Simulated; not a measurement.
The calculation used DFT PBE, scalar-relativistic, plane waves, PAW. Several structures of ZnSi3N were relaxed, and the powder pattern of one of them was computed from 10° to 70° in 2θ (λ = 1.5406 Å; lines under 1 % are left out).

Cu Kα1 powder pattern (kinematic, no thermal factors).
```
2θ (°)  relative intensity
 15.60                  50
 22.61                 100
 27.59                  55
 31.49                   9
 32.20                  18
 35.96                  59
 39.12                  66
 45.66                  64
 46.18                  55
 48.04                  17
 49.03                   8
 52.01                  21
 53.72                  10
 54.64                  15
 56.97                   7
 59.02                   2
 62.08                  31
 65.74                   3
 67.36                  17
 68.84                  22
 69.63                   3
```

Question: Which structure gives it?
A.

```cif
data_structure
_symmetry_space_group_name_H-M 'Cmmm'
_symmetry_Int_Tables_number 65
_cell_length_a 5.1236
_cell_length_b 10.2039
_cell_length_c 3.2645
_cell_angle_alpha 90.000
_cell_angle_beta 90.000
_cell_angle_gamma 90.000
_cell_volume 170.67
loop_
_atom_site_label
_atom_site_type_symbol
_atom_site_symmetry_multiplicity
_atom_site_Wyckoff_symbol
_atom_site_fract_x
_atom_site_fract_y
_atom_site_fract_z
_atom_site_occupancy
Zn1 Zn 2 a 0.00000 0.00000 0.00000 1
Si1 Si 4 i 0.00000 0.23618 0.00000 1
Si2 Si 2 b 0.50000 0.00000 0.00000 1
N1 N 2 c 0.50000 0.00000 0.50000 1
```

B.

```cif
data_structure
_symmetry_space_group_name_H-M 'R32:H'
_symmetry_Int_Tables_number 155
_cell_length_a 6.1952
_cell_length_b 6.1952
_cell_length_c 7.4251
_cell_angle_alpha 90.000
_cell_angle_beta 90.000
_cell_angle_gamma 120.000
_cell_volume 246.80
loop_
_atom_site_label
_atom_site_type_symbol
_atom_site_symmetry_multiplicity
_atom_site_Wyckoff_symbol
_atom_site_fract_x
_atom_site_fract_y
_atom_site_fract_z
_atom_site_occupancy
Zn1 Zn 3 b 0.00000 0.00000 0.50000 1
Si1 Si 9 d 0.66667 0.04969 0.33333 1
N1 N 3 a 0.00000 0.00000 0.00000 1
```

C.

```cif
data_structure
_symmetry_space_group_name_H-M 'P4mm'
_symmetry_Int_Tables_number 99
_cell_length_a 3.9285
_cell_length_b 3.9285
_cell_length_c 5.6770
_cell_angle_alpha 90.000
_cell_angle_beta 90.000
_cell_angle_gamma 90.000
_cell_volume 87.62
loop_
_atom_site_label
_atom_site_type_symbol
_atom_site_symmetry_multiplicity
_atom_site_Wyckoff_symbol
_atom_site_fract_x
_atom_site_fract_y
_atom_site_fract_z
_atom_site_occupancy
Zn1 Zn 1 a 0.00000 0.00000 0.09769 1
Si1 Si 1 a 0.00000 0.00000 0.51921 1
Si2 Si 2 c 0.50000 0.00000 0.76987 1
N1 N 1 b 0.50000 0.50000 0.78736 1
```

Answer: C. Its strongest line, at 2θ = 22.61°, has d = λ/(2 sin θ) = 3.929 Å and is the (1 0 0) reflection of the conventional P4mm cell with a = 3.929 Å, c = 5.677 Å. The others have their strongest lines at 27.3° (A); 29.2° (B).

The cells needn't be stable.
